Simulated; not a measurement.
**Mn started in the widest void in diamond Ge, 65 atoms, charge 0**

Computed with DFT, PBEsol, PAW, plane waves.

Command:

```sh
dft run in.yaml --threads 8 --pin off --max-ram 118750MiB --runs-dir r --events-out ev --progress --plain --backend cuda --devices 0, --max-vram 170GiB
```

The input less its lattice and atoms (starting moments on atoms near the defect: 1 μB in all):

```yaml
crystal:
  symmetry: { detect: false }
kpoints:
  mp_grid: { grid: [1, 1, 1], shift: [0.25, 0.25, 0.25] }
hamiltonian:
  xc: pbesol
magnetization:
  spin_polarized: true
  initial_magnetization: 1
  spin_locking: { lock_magnetization: hard }
scf:
  occupations: { method: fermi_dirac, width: 0.01 }
relax:
  f_tol: 0.03
  max_steps: 80
  escape_saddle: false
  adjacent_minimum: "off"
output:
  forces: true
  eigenvalues: true
  populations: true
```

Start:

```xyz
65
Lattice="11.3512 0.0000 0.0000 0.0000 11.3512 0.0000 0.0000 0.0000 11.3512" Properties=species:S:1:pos:R:3 pbc="T T T"
Ge   11.3450    0.0466    0.0145
Ge   11.3265   11.3327    5.7044
Ge    0.0116    5.6546    0.0140
Ge   11.3327    5.6614    5.6825
Ge    5.6713   11.3378   11.3494
Ge    5.6972   11.3409    5.6968
Ge    5.6732    5.6793    0.0410
Ge    5.7108    5.6673    5.6535
Ge    1.4461    1.4261    1.4088
Ge    1.4002    1.3866    7.1003
Ge    1.4111    7.0787    1.4096
Ge    1.4024    7.1149    7.1026
Ge    7.0864    1.4032    1.4339
Ge    7.1029    1.4461    7.0695
Ge    7.1011    7.0819    1.4260
Ge    7.0797    7.0975    7.0810
Ge    2.8428    2.8406    0.0170
Ge    2.8570    2.8250    5.6832
Ge    2.8681    8.4922    0.0320
Ge    2.8326    8.5347    5.6617
Ge    8.5390    2.8490    0.0015
Ge    8.5224    2.7958    5.6688
Ge    8.5108    8.5423    0.0125
Ge    8.5389    8.5020    5.6616
Ge    4.2838    4.2475    1.4273
Ge    4.2346    4.2568    7.1206
Ge    4.2381    9.9273    1.3984
Ge    4.2407    9.9153    7.0742
Ge    9.9125    4.2514    1.4025
Ge    9.9316    4.2510    7.0928
Ge    9.9343    9.9340    1.4239
Ge    9.9525    9.9766    7.0777
Ge    2.8254   11.3494    2.8498
Ge    2.8380   11.3411    8.5283
Ge    2.8592    5.6908    2.8216
Ge    2.8501    5.6475    8.5036
Ge    8.5199   11.3272    2.8385
Ge    8.4894    0.0152    8.5417
Ge    8.5368    5.6700    2.8655
Ge    8.4861    5.6673    8.4734
Ge    4.2396    1.4346    4.2455
Ge    4.2329    1.4241    9.9219
Ge    4.2490    7.1042    4.2595
Ge    4.2711    7.0789    9.9488
Ge    9.9236    1.3880    4.2502
Ge    9.9261    1.3882    9.9608
Ge    9.9116    7.0704    4.2439
Ge    9.9431    7.0999    9.9205
Ge   11.3449    2.8325    2.8345
Ge   11.3337    2.8384    8.5537
Ge    0.0108    8.5016    2.8355
Ge    0.0048    8.5316    8.4992
Ge    5.6772    2.8188    2.8451
Ge    5.6576    2.8296    8.5306
Ge    5.6746    8.5280    2.8217
Ge    5.7012    8.5036    8.5165
Ge    1.4267    4.2676    4.2424
Ge    1.4129    4.2918    9.9437
Ge    1.4263    9.9577    4.2527
Ge    1.4702    9.9424    9.9554
Ge    7.0894    4.2302    4.2745
Ge    7.0903    4.2602    9.9276
Ge    7.0846    9.9539    4.2353
Ge    7.0846    9.9600    9.9504
Mn    4.2549    4.3030    4.2875
```

Steps:

```tsv
step	energy less the first (eV)	largest force component (eV/Å)
start	0.000	0.716
1	-0.428	0.180
2	-0.463	0.135
3	-0.486	0.116
4	-0.499	0.152
5	-0.508	0.132
6	-0.521	0.119
7	-0.531	0.109
8	-0.538	0.140
9	-0.542	0.071
10	-0.545	0.036
11	-0.546	0.014
```

A structure on the way, about -0.46 eV from the start:

```xyz
65
Lattice="11.3512 0.0000 0.0000 0.0000 11.3512 0.0000 0.0000 0.0000 11.3512" Properties=species:S:1:pos:R:3 pbc="T T T"
Ge    0.0021   11.3450    0.0096
Ge   11.3234   11.3184    5.6561
Ge   11.3342    5.6476   11.3340
Ge    0.0143    5.6712    5.6918
Ge    5.6546   11.3330   11.3364
Ge    5.6804    0.0079    5.6837
Ge    5.6996    5.6867   11.3417
Ge    5.6727    5.6602    5.6521
Ge    1.4238    1.4248    1.4241
Ge    1.3469    1.3573    7.1425
Ge    1.3781    7.1083    1.3853
Ge    1.4252    7.1093    7.1049
Ge    7.0976    1.3862    1.3949
Ge    7.1070    1.4269    7.1027
Ge    7.1136    7.1137    1.4140
Ge    7.0891    7.0955    7.0909
Ge    2.8326    2.8267   11.3482
Ge    2.7763    2.7676    5.7664
Ge    2.8514    8.5024    0.0090
Ge    2.8315    8.5203    5.6902
Ge    8.5049    2.8374    0.0152
Ge    8.5277    2.8254    5.6858
Ge    8.5220    8.5145   11.3452
Ge    8.5050    8.4995    5.6713
Ge    4.2799    4.2750    1.3655
Ge    4.2424    4.2435    7.1091
Ge    4.2577    9.9427    1.4305
Ge    4.2649    9.9430    7.0960
Ge    9.9419    4.2553    1.4295
Ge    9.9421    4.2600    7.0985
Ge    9.9403    9.9357    1.4226
Ge    9.9203    9.9222    7.1049
Ge    2.8481    0.0184    2.8475
Ge    2.8428   11.3309    8.5274
Ge    2.8438    5.7154    2.7976
Ge    2.8323    5.6724    8.5086
Ge    8.5141   11.3445    2.8486
Ge    8.5096   11.3430    8.5158
Ge    8.5226    5.6795    2.8209
Ge    8.5099    5.6583    8.5050
Ge    4.2638    1.4545    4.2878
Ge    4.2578    1.4276    9.9285
Ge    4.2549    7.1576    4.2545
Ge    4.2617    7.0978    9.9303
Ge    9.9425    1.4308    4.2525
Ge    9.9220    1.4151    9.9498
Ge    9.9399    7.0907    4.2650
Ge    9.9244    7.0951    9.9256
Ge    0.0250    2.8423    2.8493
Ge   11.3348    2.8361    8.5382
Ge    0.0026    8.5067    2.8592
Ge   11.3458    8.5078    8.5205
Ge    5.7136    2.8448    2.8090
Ge    5.6801    2.8318    8.5096
Ge    5.6897    8.5176    2.8268
Ge    5.6649    8.5083    8.5095
Ge    1.4466    4.2701    4.2889
Ge    1.4293    4.2585    9.9314
Ge    1.4349    9.9440    4.2579
Ge    1.4139    9.9280    9.9480
Ge    7.1539    4.2588    4.2568
Ge    7.1039    4.2597    9.9338
Ge    7.0973    9.9403    4.2652
Ge    7.0977    9.9295    9.9277
Mn    4.2057    4.2655    4.2779
```

End:

```
Ge Mn
1.0
    11.35118    0.00000    0.00000
     0.00000   11.35118    0.00000
     0.00000    0.00000   11.35118
Ge Mn
64 1
Direct
  0.00255 0.00029 0.00058
  0.99691 0.99575 0.49685
  0.99684 0.49651 0.99604
  0.00653 0.49846 0.49887
  0.49752 0.99700 0.99735
  0.50674 0.99798 0.50145
  0.50674 0.50100 0.99845
  0.49404 0.49128 0.49156
  0.12612 0.12664 0.12686
  0.11278 0.12115 0.62945
  0.11257 0.62941 0.12121
  0.12673 0.62604 0.62644
  0.61767 0.12477 0.12504
  0.62782 0.12552 0.62764
  0.62789 0.62730 0.12580
  0.61786 0.62145 0.62172
  0.25108 0.24969 0.00094
  0.25323 0.23617 0.51487
  0.24979 0.74819 0.00131
  0.25044 0.75034 0.50034
  0.74861 0.24871 0.00422
  0.75318 0.24850 0.50183
  0.75143 0.75070 0.99904
  0.74943 0.74508 0.50153
  0.37476 0.38256 0.12075
  0.37589 0.37239 0.63075
  0.37478 0.87440 0.12608
  0.37559 0.87709 0.62461
  0.87628 0.37416 0.12689
  0.87703 0.37732 0.62435
  0.87330 0.87943 0.12443
  0.87402 0.87273 0.62563
  0.25090 0.00048 0.24990
  0.24974 0.00108 0.74851
  0.25287 0.51486 0.23629
  0.25043 0.49993 0.75079
  0.74853 0.00391 0.24911
  0.75138 0.99870 0.75102
  0.75311 0.50140 0.24889
  0.74932 0.50121 0.74545
  0.37489 0.12013 0.38263
  0.37480 0.12580 0.87475
  0.37578 0.63041 0.37252
  0.37567 0.62420 0.87745
  0.87633 0.12661 0.37448
  0.87336 0.12413 0.87963
  0.87706 0.62394 0.37761
  0.87399 0.62535 0.87298
  0.00449 0.25253 0.25283
  0.99550 0.25167 0.75400
  0.99540 0.75377 0.25198
  0.00112 0.75003 0.75031
  0.49929 0.25301 0.25357
  0.50392 0.24946 0.75281
  0.50396 0.75243 0.24972
  0.49791 0.74889 0.74926
  0.13486 0.37601 0.37628
  0.12695 0.37452 0.87555
  0.12696 0.87513 0.37492
  0.12655 0.87532 0.87559
  0.63257 0.37471 0.37515
  0.63062 0.37546 0.87561
  0.63061 0.87521 0.37582
  0.62517 0.87367 0.87403
  0.34826 0.36843 0.36870
```

The calculation finished and met its thresholds.

Time: 26 s of wall time on one NVIDIA GB200 with 8 processor threads, on a host shared with other runs; peak host memory 2.2 GiB.

Question: How much energy did the relaxation gain, and which atom moved most?

Answer: 0.55 eV in 11 steps, from a start with small random displacements (neighbours that lie too close to an added atom are first pushed off); atom 65 (Mn) moved 0.34 Å, the median atom 0.05 Å (drift of the whole cell removed).

The moment started at 1 μB and ended at 1.0 μB; no other spin state is shown. The one k point has no symmetry partners, which can distort the end along one axis.
